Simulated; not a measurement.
AgF (zincblende): gap against strain (uniaxial along [111], other directions held)

AgF in the zincblende structure, relaxed with r2SCAN in a plane-wave code, then strained (uniaxial along [111], other directions held; changes of length per length, axes as in the cell below) with the atoms relaxed again within the symmetry that is left. Space group F-43m (No. 216), cubic; a = 5.348 Å in the conventional setting, 19.12 Å³ an atom. Around Ag lie 4 F at 2.32 Å; around F lie 4 Ag at 2.32 Å. Simulation only: spin-unpolarised, and no claim that this is the phase found in nature.

```
CELL_PARAMETERS angstrom
0.00000 2.67418 2.67418
2.67418 0.00000 2.67418
2.67418 2.67418 0.00000
ATOMIC_POSITIONS crystal
Ag 0.00000 0.00000 0.00000
F 0.25000 0.25000 0.25000
```

Gaps are the least over each mesh (r2SCAN 8×8×8, HSE06 6×6×6 when unstrained) and the special points, which keep their unstrained names; stress is the change from the unstrained cell, compression positive.

```csv
strain (%),"gap, r2SCAN (eV)","gap, HSE06 (eV)","edges, HSE06","stress along the strain, r2SCAN (GPa)","energy rise, r2SCAN (meV/atom)"
-3.0,0.298,1.754,Γ,+0.77,1.6
0.0,0.409,1.889,Γ,0.00,0.0
+2.65,0.463,1.927,Γ,-1.03,1.5
```

Q: Estimate the row for a strain of +5.68 %.

A:
```csv
strain (%),"gap, r2SCAN (eV)","gap, HSE06 (eV)","edges, HSE06","stress along the strain, r2SCAN (GPa)","energy rise, r2SCAN (meV/atom)"
+5.68,0.581,2.018,Γ,-2.52,7.8
```

Between zero and the nearest strains the slope of the HSE06 gap against strain is +0.045 eV per percent for negative and +0.014 for positive strain.

The runs are scalar-relativistic, without spin-orbit coupling.

The meshes of the hybrids are coarse, so their gaps aren't converged to the digits shown.

Wall times with 2 atoms in the input: r2SCAN single point (4 runs), 2.4 to 7.7 s each; HSE06 single point (4 runs), 30 s to 2.4 min each. They ran on 4 threads of Intel Xeon Platinum 8259CL (Skylake/Cascade Lake), where recorded. Launch command of the longest: `dft run input.yaml --threads 4 --pin off --max-ram 3686MiB --backend cpu --events-out ev --progress --plain --runs-dir out`. This isn't a like-for-like benchmark. Some hosts were shared with other jobs. The program was a development build.
